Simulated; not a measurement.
Method: DFT PBE, scalar-relativistic, plane waves, PAW. Settings: cutoff 420 eV, Γ-centred meshes spaced at most about 0.3 Å⁻¹, and about 0.25 Å⁻¹ or finer for metals (2π included), Gaussian smearing. Spin is collinear in cells that carry moments; the others ran without spin or lost their moments.

These are static total energies at zero pressure.

Compare these two cells of MgZr₂O₂, each relaxed at this level.

A. (parallel moments up to 1.3 μB)

```yaml
crystal:
  lattice:
    - [4.14320, 0.00000, 0.00000]
    - [0.00000, 4.14320, 0.00000]
    - [0.00000, 0.00000, 6.39336]
  atoms:
    - { symbol: Mg, position: [0.00000, 0.00000, 0.50000] }
    - { symbol: Zr, position: [0.50000, 0.50000, 0.50000] }
    - { symbol: Zr, position: [0.00000, 0.00000, 0.00000] }
    - { symbol: O, position: [0.00000, 0.50000, 0.50000] }
    - { symbol: O, position: [0.50000, 0.00000, 0.50000] }
```

B. (no moments)

```yaml
crystal:
  lattice:
    - [5.83875, 0.00000, 0.00000]
    - [0.00000, 5.83875, 0.00000]
    - [0.00000, 0.00000, 3.99021]
  atoms:
    - { symbol: Mg, position: [0.50000, 0.50000, 0.50000] }
    - { symbol: Zr, position: [0.00000, 0.50000, 0.50000] }
    - { symbol: Zr, position: [0.50000, 0.00000, 0.50000] }
    - { symbol: O, position: [0.00000, 0.50000, 0.00000] }
    - { symbol: O, position: [0.50000, 0.00000, 0.00000] }
```

Problem. Which is lower in energy, and by how much?

Solution. B is lower, by 32 meV/atom. A has space group P4/mmm (No. 123), 21.9 Å³/atom and no gap on its mesh; B has space group P4/mmm (No. 123), 27.2 Å³/atom and no gap. Counting O atoms around Mg and Zr (those within 1.25 times the shortest such distance or 1.15 times the sum of covalent radii, 1.27 where that leaves under three; the shortest distance is added where it exceeds 1.18 times the sum of covalent radii; a slash parts the counts of unlike sites), A has Mg 4, Zr 4/8 from 3.8 Å and B has Mg 8 from 3.5 Å, Zr 2. Their magnetic states differ too. The lower one is the more open, so pressure narrows the difference. In A, around Mg lie 4 O at 2.07 Å, 4 Zr at 2.93 Å and 2 Zr at 3.20 Å; Zr on its first site has 4 O at 2.07 Å and 4 Mg at 2.93 Å; around O lie 2 Mg at 2.07 Å and 2 Zr at 2.07 Å; 1 more site not described. In B, Mg is surrounded by 4 Zr at 2.92 Å; Zr has 2 O at 2.00 Å and 2 Mg at 2.92 Å; around O lie 2 Zr at 2.00 Å. Both come from invented guesses. The lowest form computed isn't among them: it has space group P4/mmm (No. 123), 16.7 Å³/atom and lies 0.59 eV/atom below the best shown.

The magnetic state reached may not be the lowest. Cells relaxed within their symmetry can be saddle points. Some candidate types were left out of the draw beforehand, so a known form may be missing.
